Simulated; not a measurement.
# CoSi2/AlP/NiSi2: conductance against the thickness of the layer, part 3 of 6

Aim: the conductance of CoSi2/AlP/NiSi2 junctions as the barrier thickens. The lower electrode is CoSi2 fluorite(111) turned by 180 degrees (type B), the upper one NiSi2 fluorite(111); the barrier is AlP zinc blende(111) (whole bilayers). In the first transport cell, after relaxation, the nearest pair of electrode and barrier is Si–P at 2.30 Å, along the normal, at the lower face and Si–Al at 2.50 Å, along the normal, at the upper one. All share a net of side 3.79 Å, which strains the lower electrode by +0.0 %, the upper one by -1.3 % and the barrier by -2.7 %, against typed lattice constants near PBE's. The first steps treat the bulk electrodes alone.

PBE DFT, plane waves, PAW files (the session's first sound run).

So far. Step 4 (Relaxation): The largest force component on a free atom ends at 0.027 eV/Å. The work functions of the outer faces are 5.48 and 5.19 eV.

## (5) T(E) of the junction

This step: PBE DFT, plane waves, PAW files; ballistic transmission by layer matching between semi-infinite leads.

System of this step: CoSi2/AlP/NiSi2. The cell holds 57 atoms: 9 Co, 34 Si, 3 P, 3 Al and 8 Ni. Its edges and angles: a = 3.790 Å, b = 3.790 Å, c = 77.282 Å, α = 90.0°, β = 90.0°, γ = 120.0°. Regions: left electrode, 26 atoms (9 Co and 17 Si); barrier, 6 atoms (3 P and 3 Al); right electrode, 25 atoms (17 Si and 8 Ni). Vacuum lies along c.

The relaxed core is set between ideal electrode layers (this cell holds 6 atomic planes between the electrodes; where that differs from the relaxed slab, whole periods were copied in or cut out without a new relaxation), which the solver continues as semi-infinite leads. A wide energy window on a coarse mesh (12×12) shows where the Fermi level lies against the barrier's bands; the projected density of states shows how far the metals' states reach in.

File input.yaml:

```yaml
crystal:
  lattice:
    - [3.79, 0.0, 0.0]
    - [-1.895, 3.2822362803, 0.0]
    - [0.0, 0.0, 77.2818250236]
  atoms:
    - { symbol: Co, position: [0.33333333, 0.66666667, 0.0905775711] }
    - { symbol: Si, position: [0.0, 0.0, 0.1005543362] }
    - { symbol: Si, position: [0.33333333, 0.66666667, 0.1206055324] }
    - { symbol: Co, position: [0.0, 0.0, 0.1305822975] }
    - { symbol: Si, position: [0.66666667, 0.33333333, 0.1405590626] }
    - { symbol: Si, position: [0.0, 0.0, 0.1606102588] }
    - { symbol: Co, position: [0.66666667, 0.33333333, 0.1705870239] }
    - { symbol: Si, position: [0.33333333, 0.66666667, 0.1805637889] }
    - { symbol: Si, position: [0.66666667, 0.33333333, 0.2006149851] }
    - { symbol: Co, position: [0.33333333, 0.66666667, 0.2105917502] }
    - { symbol: Si, position: [0.0, 0.0, 0.2205685153] }
    - { symbol: Si, position: [0.33333333, 0.66666667, 0.2406197115] }
    - { symbol: Co, position: [0.0, 0.0, 0.2505964766] }
    - { symbol: Si, position: [0.66666667, 0.33333333, 0.2605732417] }
    - { symbol: Si, position: [0.0, 0.0, 0.2806244379] }
    - { symbol: Co, position: [0.66666667, 0.33333333, 0.290601203] }
    - { symbol: Si, position: [0.33333333, 0.66666667, 0.3005779681] }
    - { symbol: Si, position: [0.66666667, 0.33333333, 0.3206291643] }
    - { symbol: Co, position: [0.33333333, 0.66666667, 0.3306059294] }
    - { symbol: Si, position: [0.0, 0.0, 0.3405826945] }
    - { symbol: Si, position: [0.33333333, 0.66666667, 0.3606338907] }
    - { symbol: Co, position: [0.0, 0.0, 0.3706106558] }
    - { symbol: Si, position: [0.66666667, 0.33333333, 0.3805874209] }
    - { symbol: Si, position: [0.0, 0.0, 0.4006386171] }
    - { symbol: Co, position: [0.66666667, 0.33333333, 0.4106153822] }
    - { symbol: Si, position: [0.33333333, 0.66666667, 0.422642169] }
    - { symbol: P, position: [0.33333333, 0.66666667, 0.452347973] }
    - { symbol: Al, position: [0.66666667, 0.33333333, 0.4632778724] }
    - { symbol: P, position: [0.66666667, 0.33333333, 0.494021951] }
    - { symbol: Al, position: [0.0, 0.0, 0.5049986118] }
    - { symbol: P, position: [0.0, 0.0, 0.5357894915] }
    - { symbol: Al, position: [0.33333333, 0.66666667, 0.5466957173] }
    - { symbol: Si, position: [0.33333333, 0.66666667, 0.5789940421] }
    - { symbol: Ni, position: [0.66666667, 0.33333333, 0.5896738076] }
    - { symbol: Si, position: [0.0, 0.0, 0.600337716] }
    - { symbol: Si, position: [0.66666667, 0.33333333, 0.6203114654] }
    - { symbol: Ni, position: [0.0, 0.0, 0.6309753738] }
    - { symbol: Si, position: [0.33333333, 0.66666667, 0.6416392822] }
    - { symbol: Si, position: [0.0, 0.0, 0.6616130316] }
    - { symbol: Ni, position: [0.33333333, 0.66666667, 0.67227694] }
    - { symbol: Si, position: [0.66666667, 0.33333333, 0.6829408484] }
    - { symbol: Si, position: [0.33333333, 0.66666667, 0.7029145979] }
    - { symbol: Ni, position: [0.66666667, 0.33333333, 0.7135785062] }
    - { symbol: Si, position: [0.0, 0.0, 0.7242424146] }
    - { symbol: Si, position: [0.66666667, 0.33333333, 0.7442161641] }
    - { symbol: Ni, position: [0.0, 0.0, 0.7548800724] }
    - { symbol: Si, position: [0.33333333, 0.66666667, 0.7655439808] }
    - { symbol: Si, position: [0.0, 0.0, 0.7855177303] }
    - { symbol: Ni, position: [0.33333333, 0.66666667, 0.7961816387] }
    - { symbol: Si, position: [0.66666667, 0.33333333, 0.806845547] }
    - { symbol: Si, position: [0.33333333, 0.66666667, 0.8268192965] }
    - { symbol: Ni, position: [0.66666667, 0.33333333, 0.8374832049] }
    - { symbol: Si, position: [0.0, 0.0, 0.8481471132] }
    - { symbol: Si, position: [0.66666667, 0.33333333, 0.8681208627] }
    - { symbol: Ni, position: [0.0, 0.0, 0.8787847711] }
    - { symbol: Si, position: [0.33333333, 0.66666667, 0.8894486795] }
    - { symbol: Si, position: [0.0, 0.0, 0.9094224289] }
kpoints:
  mp_grid: { grid: [8, 8, 1] }
scf:
  occupations: { method: fermi_dirac, width: 0.1 }
  max_iter: 150
hamiltonian:
  xc: pbe
output:
  transmission:
    kmesh: [12, 12]
    e_range: [-2, 3]
    de: 0.1
    leads: [[11, 14], [43, 46]]
  dos: { projected: true, e_range: [-6, 5], de: 0.05 }
  write_potential: true
  write_density: true
  volumetric_format: npy
  elf: true
```

Launch:

```bash
$ dft run input.yaml --threads 8 --pin off --max-ram 24576MiB --backend cpu --events-out ev --progress --plain --runs-dir out
```

Numbers of over 12 decimals in the logs are rounded to 6 here.

The log of the run:

```text
[...]
Crystal: 57 atoms, lattice volume = 961.361 Å³
Basis set: ecut = 420 eV, 18847 PW (Γ)
Bands: 286, of which v1, the nominal top of the filled ones, is band 229 counted from 1 (228 counted from 0)
Symmetry: 6 space group operations
[...]
k-points: 10 of 64 (time reversal used)
[...]
SCF iter   1: F=—  HF=-118370.307839 eV  |F-HF|=—  |Δ(HF+E_count)|=         —  Δρ=1.25e-2  dr2=5.96e1  ethr=1.77e-3  ⟨swp⟩=9.0  Hψ=14683  notcnv=0  defer=116
[...]
SCF iter  12: F=-118370.021486 eV  HF=-118370.021486 eV  |F-HF|=7.31e-8  |Δ(HF+E_count)|=   2.02e-7  Δρ=3.14e-6  dr2=8.64e-8  ethr=2.19e-11  ⟨swp⟩=19.9  Hψ=14270  notcnv=0
SCF 1 converged in 12 iterations: F = -118370.021486 eV  dr2 = 8.64e-8
[...]
transmission: 137 of 1311 steps passed
transmission: 265 of 1311 steps passed
[...]
transmission: 1311 of 1311 steps passed
WARN: The output density's exchange-correlation potential varies sharply where the density is thin. Do not read a vacuum level from v_tot or v_xc, or from such a field of the output density. On a cell that repeats whose density bears no net charge and no dipole along the vacuum's axis use v_es (v_loc + v_h of the components); under efield.dipole_correction with no amplitude use v_es + v_field, which holds any externa [...]
SCF converged after 12 iterations
Free energy (F): -118370.021486 eV
[...]
Internal energy: -118369.350484 eV  (E = F + TS)
E sigma→0 (E₀):  -118369.685985 eV
Entropy (-TS):   -0.671002 eV (-11.772 meV/atom)
Fermi energy:    8.864824 eV
[...]
--- Band table (eV; the first three rows and the last of 10) ---
  k-point 0: bands = [... 225 lower, 10.1800, 10.2307, 10.4198, 10.4198, 10.5058, 10.5997, 10.5997, 10.7393, ... 53 higher]
  k-point 1: bands = [... 225 lower, 9.7679, 9.8830, 9.9041, 9.9252, 10.0082, 10.1241, 10.1403, 10.2779, ... 53 higher]
  k-point 2: bands = [... 225 lower, 8.9202, 8.9937, 9.0664, 9.1051, 9.2520, 9.4348, 9.4582, 9.4802, ... 53 higher]
  k-point 9: bands = [... 225 lower, 8.0118, 8.1536, 8.2011, 8.2698, 8.3136, 8.3449, 8.3795, 8.4673, ... 53 higher]
--- Transmission ---
  basis      : 109 plane waves across, 69 finite elements along
  points     : 19, standing for a mesh of 12 x 12
  energies   : 51 from -2.000000 to 3.000000 eV about the Fermi level, 0.100000 eV apart; the leads are filled to 0.000000 eV, and channels, transmission and decay are at 0.000000 eV
  crystal 0  : Si2Co1, at the sites [11, 14], period 3.0916 Å, over 25.76 Å; its Hamiltonian steps by up to 6.3 meV
    offset         : up to 0.0000 Å between an atom of the period and one for which it stands
    channels       : 1.270833e0 a spin
    conductance    : none, the energies end too early or step too widely for 300 K: set another output.transmission.e_range or a lower de, or, where they end at an eighth of basis.ecutwfc, a higher one
    slowest decay  : 0.1546 /Å at (0.4167, 0.0833)
  crystal 1  : Si2Ni1, at the sites [43, 46], period 3.1919 Å, over 26.60 Å; its Hamiltonian steps by up to 8.2 meV
[...]
channels       : 1.076389e0 a spin
[...]
slowest decay  : 0.0574 /Å at (0.2500, 0.1667)
  junction   : crystal 0 to crystal 1, 20.91 to 56.74 Å
    transmission   : 2.425863e-2 a spin
[...]
```

Elapsed: 3.9 min, on 8 threads of Arm Neoverse V2, shared host; peak memory 9.9 GiB; 29 min of CPU time.

Reading the cycles: dr2 is the Hartree energy of the density residual (eV), the measure of convergence; HF is the Harris–Foulkes estimate of the energy, which meets the free energy F at convergence.

Numbers from this step:

| Quantity | Value |
| --- | --- |
| free energy | -118370.0215 eV |
| Fermi energy | 8.865 eV |
| level to which the leads are filled | 0 eV from the Fermi level |
| transmission at the Fermi level (a spin, zone mean) | 0.02426 |
| channels of the lower lead | 1.271 |
| channels of the upper lead | 1.076 |
| potential step in the lower lead | 6.3 meV |
| potential step in the upper lead | 8.2 meV |

One spin. Transmission, zone mean against energy, zero at the Fermi level:

| energy (eV) | transmission, zone mean |
| --- | --- |
| -2.00 | 0.256 |
| -1.90 | 0.294 |
| -1.80 | 0.277 |
| -1.70 | 0.247 |
| -1.50 | 0.126 |
| -1.30 | 0.0676 |
| -1.10 | 0.0114 |
| -1.00 | 0.0110 |
| -0.80 | 0.0270 |
| -0.60 | 0.0268 |
| -0.40 | 0.0190 |
| -0.30 | 0.0137 |
| -0.10 | 0.0196 |
| 0.00 | 0.0243 |
| 0.10 | 0.0157 |
| 0.20 | 0.0184 |
| 0.40 | 0.0148 |
| 0.60 | 0.0117 |
| 0.80 | 0.00507 |
| 0.90 | 0.00569 |
| 1.10 | 0.0197 |
| 1.30 | 0.00421 |
| 1.40 | 0.00191 |
| 1.60 | 0.0118 |
| 1.80 | 0.00906 |
| 2.00 | 0.148 |
| 2.10 | 0.226 |
| 2.30 | 0.490 |
| 2.50 | 0.600 |
| 2.60 | 0.646 |
| 2.70 | 0.509 |
| 2.80 | 0.570 |
| 3.00 | 0.382 |

One spin. Open channels, zone mean against energy, zero at the Fermi level:

| energy (eV) | lower lead | upper lead |
| --- | --- | --- |
| -2.00 | 1.49 | 1.80 |
| -1.80 | 2.04 | 1.76 |
| -1.50 | 1.28 | 1.49 |
| -1.30 | 1.51 | 1.36 |
| -1.00 | 1.63 | 1.02 |
| -0.80 | 1.59 | 0.938 |
| -0.60 | 1.88 | 0.812 |
| -0.30 | 1.65 | 0.743 |
| -0.10 | 1.35 | 0.993 |
| 0.00 | 1.27 | 1.08 |
| 0.10 | 1.23 | 1.12 |
| 0.40 | 1.02 | 1.58 |
| 0.60 | 0.896 | 1.70 |
| 0.90 | 0.597 | 1.92 |
| 1.10 | 0.556 | 1.92 |
| 1.30 | 0.639 | 1.67 |
| 1.60 | 0.618 | 1.19 |
| 1.80 | 0.882 | 0.896 |
| 2.00 | 1.30 | 1.87 |
| 2.30 | 1.84 | 2.83 |
| 2.50 | 1.80 | 2.75 |
| 2.80 | 1.23 | 2.92 |
| 3.00 | 0.833 | 2.71 |

Transmission over k1 and k2. At 0.0000 eV from the Fermi level.

Ten even steps from '0' (0.000) to '9' (0.208):
```
030000300000
001000100000
000011000000
000129210000
000196691000
031026062013
000019669100
000001292100
000000011000
000000100010
000000300003
000000000000
```
Columns: k1 (b1) from -0.5 to 0.417; rows upwards: k2 (b2) from -0.5 to 0.417.

Open channels of the lower lead over k1 and k2. At 0.0000 eV from the Fermi level.

Ten even steps from '_' (0.00) to '@' (3.00):
```
__------------__________
----****--****----______
----************----____
------**@@@@@@**------__
__--****@@@@@@@@****--__
__--****@@@@@@@@@@****--
____--****@@@@@@@@****--
--__------**@@@@@@**----
--____----************--
--______----****--****--
____________------------
____------______------__
```
Columns: k1 (b1) from -0.5 to 0.417; rows upwards: k2 (b2) from -0.5 to 0.417.

Open channels of the upper lead over k1 and k2. At 0.0000 eV from the Fermi level.

Ten even steps from '_' (0.00) to '@' (3.00):
```
------____--------____--
------------------______
____--@@****@@--________
--__--**@@--@@**--__----
------**--****--**------
------@@@@******@@@@----
--------**--****--**----
------__--**@@--@@**--__
__________--@@****@@--__
--______----------------
----____--------____----
------__----------__----
```
Columns: k1 (b1) from -0.5 to 0.417; rows upwards: k2 (b2) from -0.5 to 0.417.

Projected DOS an atom over height of the atomic layer and energy from the Fermi level. Layers: Co Si Si Co Si Si Co Si Si Co Si Si Co Si Si Co Si Si Co Si Si Co Si Si Co Si P Al P Al P Al Si Ni Si Si Ni Si Si Ni Si Si Ni Si Si Ni Si Si Ni Si Si Ni Si Si Ni Si Si; projections on atoms miss part of the total, and the computed bands can run out at the top of the range; a column is the mean of 4 neighbouring layers, the last of those left over.

Values in states/eV, 22 rows by 15 columns, each cell a mean:
```
0.17 0.21 0.20 0.17 0.19 0.19 0.19 0.25 0.21 0.15 0.19 0.20 0.19 0.21 0.26
0.32 0.38 0.36 0.34 0.36 0.38 0.42 0.48 0.37 0.30 0.34 0.33 0.28 0.33 0.47
0.27 0.48 0.60 0.62 0.63 0.57 0.51 0.50 0.39 0.32 0.37 0.39 0.32 0.39 0.64
0.44 0.36 0.24 0.24 0.21 0.26 0.46 0.62 0.45 0.34 0.37 0.36 0.31 0.39 0.67
0.44 0.41 0.39 0.32 0.38 0.40 0.49 0.46 0.46 0.41 0.41 0.43 0.37 0.43 0.65
0.62 0.50 0.56 0.60 0.58 0.53 0.56 0.34 0.39 0.45 0.57 0.54 0.50 0.41 0.68
0.38 0.31 0.29 0.33 0.28 0.25 0.24 0.19 0.27 0.21 0.23 0.26 0.26 0.34 0.64
0.34 0.12 0.10 0.10 0.10 0.09 0.08 0.10 0.39 0.38 0.39 0.38 0.34 0.40 0.69
0.31 0.14 0.14 0.16 0.16 0.16 0.14 0.04 0.30 0.39 0.43 0.43 0.39 0.31 0.40
0.46 0.23 0.24 0.27 0.25 0.29 0.27 0.05 0.26 0.31 0.30 0.30 0.32 0.28 0.57
0.98 0.49 0.46 0.55 0.44 0.56 0.65 0.08 0.31 0.21 0.22 0.22 0.20 0.17 0.37
1.79 0.67 0.72 1.02 0.69 0.57 0.84 0.15 0.42 0.19 0.18 0.18 0.16 0.22 0.48
1.99 0.84 0.82 1.41 0.77 0.84 1.34 0.31 0.54 0.30 0.30 0.30 0.35 0.48 1.18
1.67 1.25 1.23 2.27 1.27 1.25 1.14 0.65 0.72 0.51 0.44 0.42 0.47 0.59 0.82
0.85 0.65 0.67 1.09 0.69 0.61 0.68 0.91 1.11 0.78 0.62 0.64 0.82 0.65 0.61
0.83 0.54 0.52 0.75 0.52 0.53 0.68 0.77 1.42 1.19 0.70 0.70 1.10 0.75 0.50
0.79 0.51 0.51 0.63 0.51 0.62 0.71 0.69 0.92 2.73 1.42 1.41 2.67 1.42 0.47
0.78 0.94 0.99 1.12 0.98 0.95 0.66 0.51 0.57 1.43 0.92 0.92 1.58 0.85 0.23
0.38 0.58 0.56 0.63 0.59 0.57 0.43 0.27 0.72 0.95 0.63 0.65 0.91 0.71 0.19
0.27 0.42 0.44 0.41 0.44 0.40 0.24 0.24 0.65 1.31 0.99 0.99 1.28 0.84 0.17
0.19 0.28 0.26 0.23 0.26 0.29 0.24 0.47 0.38 0.77 0.71 0.70 0.84 0.52 0.17
0.18 0.29 0.27 0.25 0.27 0.26 0.39 0.74 0.29 0.38 0.42 0.41 0.39 0.34 0.20
```
Columns: height of the atomic layer (Å) from 8.55 to 70.3 (not evenly spaced); rows upwards: energy from the Fermi level (eV) from -6 to 5.

ELF in the ca plane at fractional y = 0.000, with atoms of Si and Co and Al and P and Ni within 0.2 Å of it. It is the smooth field of the valence electrons, not physical close to the nuclei.

Values, 6 rows by 16 columns, each cell a mean:
```
0.37 0.57 0.43 0.41 0.47 0.15 0.03 0.08 0.10 0.04 0.25 0.20 0.51 0.71 0.49 0.44
0.41 0.32 0.45 0.57 0.53 0.44 0.17 0.49 0.52 0.17 0.52 0.73 0.35 0.63 0.83 0.42
0.46 0.61 0.40 0.32 0.33 0.67 0.38 0.80 0.82 0.32 0.61 0.71 0.18 0.18 0.44 0.30
0.47 0.56 0.43 0.38 0.38 0.63 0.33 0.74 0.77 0.28 0.60 0.73 0.22 0.30 0.59 0.34
0.37 0.26 0.44 0.58 0.57 0.33 0.11 0.33 0.36 0.11 0.45 0.61 0.42 0.72 0.83 0.44
0.40 0.75 0.44 0.38 0.38 0.11 0.02 0.04 0.06 0.03 0.18 0.12 0.53 0.66 0.31 0.43
```
Columns run along c (16.0 Å, from fractional 0.35 to 0.56 of the cell), rows up along a (3.8 Å). Atoms in or near the plane, at fractional coordinates: Co at (0.37, 0.00), Si at (0.40, 0.00), Al at (0.50, 0.00), P at (0.54, 0.00).

Valence density in the ca plane at fractional y = 0.000, with atoms of Si and Co and Al and P and Ni within 0.2 Å of it. It is the smooth field of the valence electrons, not physical close to the nuclei.

Values in e/Å³, 6 rows by 16 columns, each cell a mean:
```
 1 11  1  0  0  0  0  0  0  0  0  0  0  1  1  0
 0  1  0  0  0  0  0  0  0  0  0  0  0  0  0  0
 0  0  0  0  0  0  0  0  0  0  0  0  0  0  0  0
 0  0  0  0  0  0  0  0  0  0  0  0  0  0  0  0
 0  1  0  0  0  0  0  0  0  0  0  0  0  0  1  0
 2 20  1  0  0  0  0  0  0  0  0  0  0  1  0  0
```
Columns run along c (16.0 Å, from fractional 0.35 to 0.56 of the cell), rows up along a (3.8 Å). Atoms in or near the plane, at fractional coordinates: Co at (0.37, 0.00), Si at (0.40, 0.00), Al at (0.50, 0.00), P at (0.54, 0.00).

Electrostatic potential energy in the ca plane at fractional y = 0.000, with atoms of Si and Co and Al and P and Ni within 0.2 Å of it. With pseudopotentials it is smooth inside the atoms' cores, unlike the true potential.

Values in eV, 6 rows by 16 columns, each cell a mean:
```
-35  -7 -24 -22  -8 -34   6  13  13  12  12  12   0  -5   2 -33
  3   7   5   5   7   3   9  11  12   9  10  11   8   2   9   4
  9   9   6   6   9   9   6   8  10   5   6  10   7  10  12  11
  9   9   7   7   9   9   7   9  10   6   7  11   8   9  12  10
 -7   5  -1  -1   4  -6   9  12  12  11  10  12   6  -3   7  -5
-43 -11 -31 -29 -13 -42   5  13  13  12  12  11  -1  -2   0 -41
```
Columns run along c (16.0 Å, from fractional 0.33 to 0.54 of the cell; values clipped at the 3rd and 97th percentile), rows up along a (3.8 Å). Atoms in or near the plane, at fractional coordinates: Si at (0.34, 0.00), Co at (0.37, 0.00), Si at (0.40, 0.00), Al at (0.50, 0.00), P at (0.54, 0.00).

At the Fermi level the transmission is 0.024, as a zone mean for one spin on this coarse mesh. At the Fermi level the layers of this cell's barrier hold from 0.039 to 0.17 states an eV and atom. In the worse lead the potential repeats within 8.2 meV, which the program lets pass.

(Continued in part 4 of 6.)

[Logs are printed without paths, hosts, clocks, repeated set-up lines and the standing remarks that a program may print on its own settings, such as how far it seeks lower states.]

[Hosts, paths, dates, database ids (printed as entryN), source tags and the programs' standing remarks are cut or masked in the printed files.]
